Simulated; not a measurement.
Elements on the sites of an ideal fluorite lattice, at a guessed lattice constant:

```yaml
crystal:
  lattice:
    - [-4.00612, 0.00000, 0.00000]
    - [-2.00306, 4.00612, 2.00306]
    - [-2.00306, 2.00306, -4.00612]
  atoms:
    - { symbol: O, position: [0.65000, 0.30000, 0.90000] }
    - { symbol: O, position: [0.25000, 0.50000, 0.50000] }
    - { symbol: O, position: [0.85000, 0.70000, 0.10000] }
    - { symbol: O, position: [0.45000, 0.90000, 0.70000] }
    - { symbol: O, position: [0.05000, 0.10000, 0.30000] }
    - { symbol: O, position: [0.95000, 0.90000, 0.70000] }
    - { symbol: O, position: [0.55000, 0.10000, 0.30000] }
    - { symbol: O, position: [0.15000, 0.30000, 0.90000] }
    - { symbol: O, position: [0.75000, 0.50000, 0.50000] }
    - { symbol: O, position: [0.35000, 0.70000, 0.10000] }
    - { symbol: Si, position: [0.00000, 0.00000, 0.00000] }
    - { symbol: Si, position: [0.60000, 0.20000, 0.60000] }
    - { symbol: Si, position: [0.20000, 0.40000, 0.20000] }
    - { symbol: Si, position: [0.40000, 0.80000, 0.40000] }
    - { symbol: Sn, position: [0.80000, 0.60000, 0.80000] }
```

Cell and atoms were relaxed without symmetry on coarser meshes and computed once more. The calculation used DFT PBE, scalar-relativistic, plane waves, PAW.

Settings: cutoff 420 eV, Γ-centred mesh 6×4×5 on the computed 15-atom cell, Gaussian smearing of 0.02 eV; no spin polarisation.

The relaxation ran on 2×2×2 (shifted) k points with a smearing of 0.1 eV, from sites shaken by 0.02 Å.

Q: What does the relaxation give?

A: A volume of 10.66 Å³/atom and a gap on the mesh of 2.40 eV. It lies 2.21 eV/atom below the elements' standard states (static lattices, no corrections for gases). The atoms leave their sites by 1.21 Å (root mean square) and 1.73 Å at most, and the cell stretches by up to 27.0 % at fixed volume, so the lattice hasn't survived.

```
O Si Sn
1.0
    -4.53695    0.25708    0.54052
    -2.79581    6.55938    2.87493
    -1.85649    2.95262   -4.15641
O Si Sn
10 4 1
Direct
  0.47202 0.34654 0.77287
  0.43006 0.36987 0.25192
  0.93402 0.51590 0.05986
  0.56280 0.03208 0.61125
  0.02645 0.18899 0.42844
  0.18907 0.84030 0.84001
  0.59579 0.02544 0.15455
  0.04191 0.18796 0.96223
  0.71297 0.68194 0.53083
  0.20058 0.85112 0.32549
  0.01213 0.97166 0.07615
  0.61921 0.23482 0.51602
  0.22115 0.27928 0.10446
  0.41497 0.91144 0.48249
  0.58468 0.54893 0.88645
```

The gap is read on a mesh, which can miss the band edges, so it can be too wide.

Cost: 2 runs of about 6.8 core-minutes in all (earlier runs that led there not counted), on Arm Neoverse V1 (shared hosts).